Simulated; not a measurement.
# LaTiO3: how the SCF end depends on the start

LaTiO3 is taken as an unrelaxed test cell, picked because its SCF is hard, 20 atoms in the cell.

```
CELL_PARAMETERS angstrom
5.63360 0.00000 0.00000
0.00000 5.61560 0.00000
0.00000 0.00000 7.91450
ATOMIC_POSITIONS crystal
La 0.01569 0.96739 0.76908
La 0.50318 0.47603 0.26285
La 0.52068 0.57498 0.77084
La 0.00387 0.06876 0.26313
O 0.09855 0.51412 0.26562
O 0.22679 0.22451 0.55708
O 0.22316 0.23311 0.97725
O 0.30442 0.72614 0.56241
O 0.30717 0.73223 0.97497
O 0.43522 0.01569 0.76946
O 0.59678 0.02732 0.26565
O 0.72611 0.31519 0.05593
O 0.71686 0.31537 0.47623
O 0.80683 0.81893 0.06317
O 0.79509 0.81335 0.47581
O 0.92296 0.53373 0.76481
Ti 0.00726 0.52134 0.02113
Ti 0.01180 0.51405 0.51460
Ti 0.51378 0.01389 0.02212
Ti 0.51786 0.01590 0.52013
```

Atoms are numbered from 1 in the order listed.

All numbers below come from a development build ahead of 0.2.0, DFT, PBE, PAW (an earlier, harder data set), plane waves, scalar-relativistic.

```yaml
plane_wave_cutoff: 930 eV
k_point_mesh: 1×1×1 (Γ-centred)
occupations: Fermi–Dirac smearing, 0.1 eV
valence_electrons: 164
```

Site moments are integrals over atomic spheres and don't add up to the total.

A semilocal functional without U tends to delocalise d and f electrons, and can give a metal where the real compound is an insulator.

One k-point is far from converged for this cell: the case tests the SCF and predicts nothing for the material.

Default search: extra SCF cycles where an unstable direction or a doubtful shell filling shows. The standard search may start further SCF runs from other orders; the lowest state can still be missed. With a search on, the program may also reshape the start on open shells. Ends within 0.2 meV/atom and 0.1 μB count as one state.

| start | iterations | final moments of Ti17 Ti18 Ti19 Ti20 (μB) | total (μB) | F − F(lowest) (meV/atom) |
| --- | --- | --- | --- | --- |
| standard search for lower states [Ti17 1.00, Ti18 -1.00, Ti19 1.00, Ti20 -1.00 μB] | 93 | -0.56 -0.58 -0.59 -0.56 | -3.86 | 0.0 |
| default search for lower states [Ti17 1.00, Ti18 -1.00, Ti19 1.00, Ti20 -1.00 μB] | 43 | 0.17 -0.49 0.40 -0.49 | -0.67 | 6.0 |

Distinct self-consistent solutions found: 2, from 2 converged runs. The lowest is ferromagnetic, site moments Ti17 -0.56, Ti18 -0.58, Ti19 -0.59, Ti20 -0.56 μB, total -3.86 μB per cell; it was reached by the start “standard search for lower states [Ti17 1.00, Ti18 -1.00, Ti19 1.00, Ti20 -1.00 μB]”. The best ferrimagnetic state lies 6.0 meV/atom above the best ferromagnetic one. The search isn't exhaustive: larger magnetic cells and non-collinear orders weren't tried. Sign patterns typed on Ti17 Ti18 Ti19 Ti20: +-+-; other orders that fit weren't typed.

Timing: of two timed runs behind this (PBE single point; inputs of 20 atoms), the shorter took 21 s of wall time and the longer 2.1 min, on 4 threads (processor not recorded).
